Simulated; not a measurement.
# GdSn3 (AuCu3 type): the equilibrium volume, part 2 of 2

At what volume is GdSn3 (AuCu3 type) free of pressure?

DFT PBE, scalar-relativistic, plane waves, PAW. Earlier steps stand in the parts before.

### 4 Stepping to 26.495 Å³/atom

File input.yaml:

```yaml
crystal:
  lattice:
    - [4.7323479897, 0.0, 0.0]
    - [0.0, 4.7323479897, 0.0]
    - [0.0, 0.0, 4.7323479897]
  atoms:
    - { symbol: Gd, position: [0.0, 0.0, 0.0], spin: 7.57 }
    - { symbol: Sn, position: [0.0, 0.5, 0.5] }
    - { symbol: Sn, position: [0.5, 0.5, 0.0] }
    - { symbol: Sn, position: [0.5, 0.0, 0.5] }
basis:
  ecutwfc: 420
  ecutrho_ratio: 4
kpoints:
  mp_grid: { grid: [8, 8, 8] }
hamiltonian:
  xc: pbe
scf:
  occupations: { method: gaussian, width: 0.05 }
output:
  forces: true
  stress: true
  eigenvalues: true
  populations: true
magnetization:
  spin_polarized: true
```

Launch:

```console
$ dft run input.yaml --threads 2 --pin off --max-ram 2662MiB --backend cpu --events-out ev --progress --plain --runs-dir out
```

What it wrote:

```text
Warning: RAYON_NUM_THREADS=2 ignored (pool sized by the plan → 2); use --threads N
Gd: projections on atomic orbitals take those of the free atom [Kr 4d10] 4f7 5s2 5p6 5d1 6s2, of charge +0.00 (hamiltonian.pseudopotentials.projection_atoms); the dataset's partial waves leave at most 2.5e-4 of an orbital's norm unspanned inside its sphere
Engine: dft, aarch64-unknown-linux-gnu
Pseudopotentials: kind: paw
Pseudopotential: Gd, paw, valence charge 18, recommended cutoff 420 eV (normal), Gd.paw
Pseudopotential: Sn, paw, valence charge 14, recommended cutoff 420 eV (normal), Sn.paw
Functional definition: PBE
  parameter kappa = 0.804
  parameter beta = 0.06672455060314922
  exchange = pbe_x(kappa = kappa, mu = beta*pi^2/3)
  correlation = pbe_c(beta = beta)
Crystal: 4 atoms, lattice volume = 105.981 Å³
Basis set: ecut = 420 eV, 2103 PW (Γ), exchange–correlation on 64×64×64 points (8 copies of the dense FFT grid, shifted against one another)
Bands: 41, of which v1, the nominal top of the filled ones, is band 30 counted from 1 (29 counted from 0)
Symmetry: 48 space group operations
Space group: Pm-3m (ITA 221), of the structure as read, at distance tolerance 4.7e-5 Å
Magnetic group: BNS 221.92 (UNI 1594), of the structure as read, at distance tolerance 4.7e-5 Å
k-points: 35 of 512
Non-local potential: Gd, projectors of the file, l = 0: 3, l = 1: 2, l = 2: 2, l = 3: 3
Non-local potential: Sn, projectors of the file, l = 0: 2, l = 1: 2, l = 2: 2, l = 3: 2
PAW form: soft (Blöchl's): semilocal exchange-correlation on the pseudo side does not see the compensation charge
PAW one-centre angular grid: Gd, 590 points (default); XC on 64 Gauss nodes
PAW one-centre angular grid: Sn, 590 points (default); XC on 64 Gauss nodes
Initial density: superposition of atomic densities (chi_scale 0.1, normalization cell, long waves kept (reshape's long-wave potential 0.00 eV rms))
Starting moments: Σ|m| = 7.57 μB on 1 of 4 sites
Initial wavefunctions: pseudopotential atomic-orbital guess
Functional: x = pbe(κ = 0.804, μ = 0.2195149727645171), c = pbe(β = 0.06672455060314922)
SCF iter   1: F=—  HF=-27407.812271 eV  |F-HF|=—  |Δ(HF+E_count)|=         —  Δρ=1.97e-2 (↑1.97e-2 ↓1.83e-2)  dr2=4.32e0  dr2_m=3.47e-2  M=6.817 μB ∫|m|=7.028 μB  β_m=0.30  ethr=3.10e-3  ⟨swp⟩=7.8  Hψ=11868  notcnv=0  defer=1
Mixer restart at iter 1: flushing history
preconditioner: auto → Kerker (q_TF=auto, 2.481 Å⁻¹)  [metal: Δε(μ)=0.011 eV  Ē_g=16.042 eV  σ=0.050 eV  W_gap=0.12  n_scr=26 (ndim 8)  ℏωp=27.5 eV  f_vac=0.000  D(μ)=5.28/eV (n_scr^D=56)]
spin=Collinear: Kerker preconditioning applied to the charge; magnetization (m = ρ↑ − ρ↓) channel mixes plain (no charge-response kernel on spin).
SCF iter   2: F=—  HF=-27407.215456 eV  |F-HF|=—  |Δ(HF+E_count)|=   5.97e-1  Δρ=1.36e-2 (↑1.23e-2 ↓1.36e-2)  dr2=1.95e0  dr2_m=2.12e-2  M=6.746 μB ∫|m|=6.996 μB  β_m=0.48  ethr=3.10e-3  ⟨swp⟩=2.9  Hψ=4577  notcnv=0  defer=214
SCF iter   3: F=—  HF=-27406.791033 eV  |F-HF|=—  |Δ(HF+E_count)|=   4.24e-1  Δρ=5.94e-3 (↑5.61e-3 ↓5.94e-3)  dr2=3.07e-1  dr2_m=1.03e-2  M=6.636 μB ∫|m|=6.979 μB  β_m=0.51  ethr=3.10e-3  ⟨swp⟩=2.9  Hψ=4447  notcnv=0  defer=215
SCF iter   4: F=—  HF=-27406.722644 eV  |F-HF|=—  |Δ(HF+E_count)|=   6.84e-2  Δρ=4.38e-3 (↑1.47e-3 ↓4.38e-3)  dr2=2.89e-2  dr2_m=5.29e-3  M=6.651 μB ∫|m|=6.989 μB  β_m=0.75  ethr=5.12e-4  ⟨swp⟩=2.9  Hψ=4208  notcnv=0  defer=214
SCF iter   5: F=—  HF=-27406.764124 eV  |F-HF|=—  |Δ(HF+E_count)|=   4.15e-2  Δρ=3.63e-3 (↑7.93e-4 ↓3.63e-3)  dr2=2.08e-2  dr2_m=3.67e-3  M=6.749 μB ∫|m|=7.014 μB  β_m=0.85  ethr=4.81e-5  ⟨swp⟩=2.4  Hψ=5971  notcnv=0  defer=220
SCF iter   6: F=—  HF=-27406.776085 eV  |F-HF|=—  |Δ(HF+E_count)|=   1.20e-2  Δρ=8.17e-4 (↑4.66e-4 ↓8.17e-4)  dr2=1.43e-3  dr2_m=1.01e-4  M=6.859 μB ∫|m|=7.058 μB  β_m=0.93  ethr=3.47e-5  ⟨swp⟩=2.9  Hψ=5793  notcnv=0  defer=220
SCF iter   7: F=—  HF=-27406.778688 eV  |F-HF|=—  |Δ(HF+E_count)|=   2.60e-3  Δρ=1.27e-4 (↑1.27e-4 ↓8.59e-5)  dr2=4.62e-5  dr2_m=8.78e-7  M=6.834 μB ∫|m|=7.049 μB  β_m=0.96  ethr=2.38e-6  ⟨swp⟩=2.0  Hψ=5627  notcnv=0  defer=218
SCF iter   8: F=—  HF=-27406.778743 eV  |F-HF|=—  |Δ(HF+E_count)|=   5.46e-5  Δρ=3.43e-5 (↑3.43e-5 ↓2.78e-5)  dr2=6.14e-6  dr2_m=1.12e-7  M=6.829 μB ∫|m|=7.046 μB  β_m=0.98  ethr=7.70e-8  ⟨swp⟩=2.0  Hψ=4946  notcnv=0  defer=218
SCF iter   9: F=—  HF=-27406.778765 eV  |F-HF|=—  |Δ(HF+E_count)|=   2.23e-5  Δρ=9.69e-6 (↑9.69e-6 ↓8.23e-6)  dr2=3.21e-7  dr2_m=2.40e-8  M=6.829 μB ∫|m|=7.046 μB  β_m=0.99  ethr=1.02e-8  ⟨swp⟩=2.0  Hψ=4019  notcnv=0  defer=218
SCF iter  10: F=—  HF=-27406.778765 eV  |F-HF|=—  |Δ(HF+E_count)|=   2.35e-7  Δρ=3.89e-6 (↑1.55e-6 ↓3.89e-6)  dr2=1.82e-8  dr2_m=5.57e-9  M=6.829 μB ∫|m|=7.046 μB  β_m=1.00  ethr=5.35e-10  ⟨swp⟩=2.1  Hψ=4823  notcnv=0  defer=218
SCF iter  11: F=-27406.778765 eV  HF=-27406.778765 eV  |F-HF|=5.92e-9  |Δ(HF+E_count)|=   5.62e-8  Δρ=2.18e-6 (↑4.60e-7 ↓2.18e-6)  dr2=7.64e-9  dr2_m=1.08e-9  M=6.829 μB ∫|m|=7.046 μB  ethr=3.03e-11  ⟨swp⟩=9.2  Hψ=12972  notcnv=0
SCF 1 converged in 11 iterations: F = -27406.778765 eV  dr2 = 7.64e-9
SCF converged after 11 iterations
Magnetization: 6.8287 μB (33.4143 up, 26.5857 down)
Absolute magnetization: 7.0465 μB (∫|ρ↑−ρ↓|, with the PAW one-centre terms)
Spin contamination: 0.1234 ħ² per cell (⟨S²⟩ above its minimum at these occupations)
Per-site moments (μB) at R_I (Å): [(6.886494265128176, 1.380338583711201), (-0.025401996904968055, 1.380338583711201), (-0.025401996904969033, 1.380338583711201), (-0.02540199690496763, 1.380338583711201)]
Free energy (F): -27406.778765 eV
Harris-Foulkes:  -27406.778765 eV  (|F-HF|=5.92e-9)
Internal energy: -27406.775202 eV  (E = F + TS)
E sigma→0 (E₀):  -27406.776984 eV
Entropy (-TS):   -0.003563 eV (-0.891 meV/atom)
Fermi energy:    12.530735 eV
--- Per-component energies (eV) ---
  E_band       = -204.056667
  E_kinetic    = 960.618900
  E_local      = -4360.325227  (includes V_loc(G=0)·N_el)
  E_nonlocal   = 197.948894
  E_hartree    = 2355.801259
  E_xc         = -1380.785875
  E_vxc        = -541.030826  (∫ρ·V_xc dr)
  E_paw        = -18860.974894  (= ΣΔE_a)
  E_vpaw       = -1172.866362  (= ΣTr[D̂ρ^β])
  E_aug_tail   = -0.000001  (compensation charges beyond the density's cutoff)
  E_ewald      = -6319.058257
  E_smearing   = -0.003563  (= −TS)
  E_closure    = 0.000000  (closes the sum)
  Σ components = -27406.778765   (vs F -27406.778765, Δ=0.00e0)
--- Forces (eV/Å), atoms counted from 1 ---
  atom   1  Gd    -0.00000000    -0.00000000     0.00000000
  atom   2  Sn     0.00000000     0.00000000     0.00000000
  atom   3  Sn     0.00000000     0.00000000     0.00000000
  atom   4  Sn     0.00000000    -0.00000000     0.00000000
  max |Σ_I F_I| component: 2.29e-28 eV/Å
--- Stress (GPa, compression-positive) ---
       -0.000707       0.000000       0.000000
        0.000000      -0.000707       0.000000
        0.000000       0.000000      -0.000707
  P = ⅓ Tr σ = -0.0007 GPa (-0.007 kbar)
--- Band table (eV; the first three rows and the last of 70) ---
  k-point 0 ↑: bands = ["-32.7512", "-10.2385", "-10.2385", "-10.2385", "-9.0329", "-9.0320", "-9.0320", "-9.0320", "-8.9101", "-8.9101", "-8.8782", "-8.8782", "-8.8737", "-8.8737", "-8.8737", "-8.7846", "-8.7846", "-8.7846", "-8.7645", "1.8872", "7.2755", "7.2755", "7.9453", "7.9453", "7.9453", "7.9743", "7.9743", "7.9743", "7.9902", "9.7137", "9.7137", "9.7137", "13.8002", "13.8002", "13.8002", "13.9081", "14.4338", "14.4338", "14.5096", "14.5096", "14.5096"]
  k-point 1 ↑: bands = ["-32.7511", "-10.2467", "-10.2421", "-10.2421", "-9.0308", "-9.0254", "-9.0224", "-9.0224", "-8.9085", "-8.9052", "-8.8819", "-8.8779", "-8.8749", "-8.8696", "-8.8696", "-8.7940", "-8.7940", "-8.7846", "-8.7689", "2.0017", "6.7480", "7.3289", "7.9499", "7.9499", "7.9624", "7.9763", "7.9763", "7.9899", "8.0008", "9.7378", "9.7378", "10.1066", "13.0482", "13.2448", "13.2448", "13.8207", "14.2595", "14.5967", "15.2779", "15.2779", "15.9967"]
  k-point 2 ↑: bands = ["-32.7509", "-10.2662", "-10.2507", "-10.2507", "-9.0278", "-9.0052", "-8.9954", "-8.9954", "-8.9052", "-8.8925", "-8.8923", "-8.8778", "-8.8765", "-8.8599", "-8.8599", "-8.8205", "-8.8205", "-8.7845", "-8.7812", "2.3378", "5.7491", "7.4536", "7.9600", "7.9600", "7.9688", "7.9827", "7.9827", "7.9893", "8.1020", "9.7894", "9.7894", "10.8661", "11.8256", "12.7175", "12.7175", "13.8719", "14.5312", "15.3664", "15.8578", "15.8578", "15.9370"]
  k-point 34 ↓: bands = ["-29.7223", "-8.9842", "-8.9842", "-8.9842", "-8.9501", "-8.9501", "-8.9501", "-8.9473", "-8.8923", "-8.8923", "-8.8923", "-8.8561", "-8.8561", "-8.7868", "-8.7868", "-8.7868", "-8.0802", "-8.0802", "-8.0802", "5.3667", "5.3667", "5.3667", "7.6690", "9.2404", "9.2404", "9.2404", "12.9989", "12.9989", "12.9989", "13.0702", "13.0702", "13.0702", "13.1437", "13.7083", "15.8484", "15.8484", "16.6721", "16.6721", "16.6721", "18.4369", "18.4369"]
--- Löwdin populations: 4 sites ---
  site symbol       q [e]    m [muB]
     0     Gd     17.8409     6.9672
     1     Sn     14.0123    -0.0437
     2     Sn     14.0123    -0.0437
     3     Sn     14.0123    -0.0437
  spilling = 0.002034 (of n_electrons = 60.000000)
```

Wall time 12 s (2 threads of Arm Neoverse V2, shared host); peak memory 0.55 GiB.

This gives: volume 26.495 Å³/atom, pressure 0.00 GPa, metallic, moments in the atoms' spheres Gd 6.89 μB.

### 5 Pressure against volume so far

```tsv
step	level	mesh	relaxed	volume (Å³/atom)	pressure (GPa)
2	PBE	8×8×8	nothing	25.717	1.76
3	PBE	8×8×8	nothing	26.019	1.04
4	PBE	8×8×8	nothing	26.495	0.00
```

The cell before and after:

| cell as typed | before | after | change |
| --- | --- | --- | --- |
| a (Å) | 4.686 | 4.732 | +1.0 % |
| b (Å) | 4.686 | 4.732 | +1.0 % |
| c (Å) | 4.686 | 4.732 | +1.0 % |
| volume (Å³/atom) | 25.717 | 26.495 | +3.0 % |
| shortest distance (Å) | 3.313 | 3.346 | +1.0 % |
| space group | Pm-3m | Pm-3m | same |

### 6 Results

This closing draws on all 2 parts. Changes of volume or cell count from the first structure of part 1.

| quantity | value |
| --- | --- |
| volume | 26.495 Å³/atom |
| pressure | 0.00 GPa |
| conventional cell | a = 4.732 Å, b = 4.732 Å, c = 4.732 Å, α = 90.00°, β = 90.00°, γ = 90.00° |
| gap on the mesh | none (metal) |
| spin moments in spheres | Gd 6.89 μB |

In words: Over the 3 runs shown the cell moved from 25.72 to 26.50 Å³/atom, a change of +3.0 %, where the pressure is zero within 0.01 GPa. No U acts on the 4f shell, so its levels can lie too near the Fermi level. Spin–orbit coupling is left out, though the cell holds Gd; it splits the 4f levels.
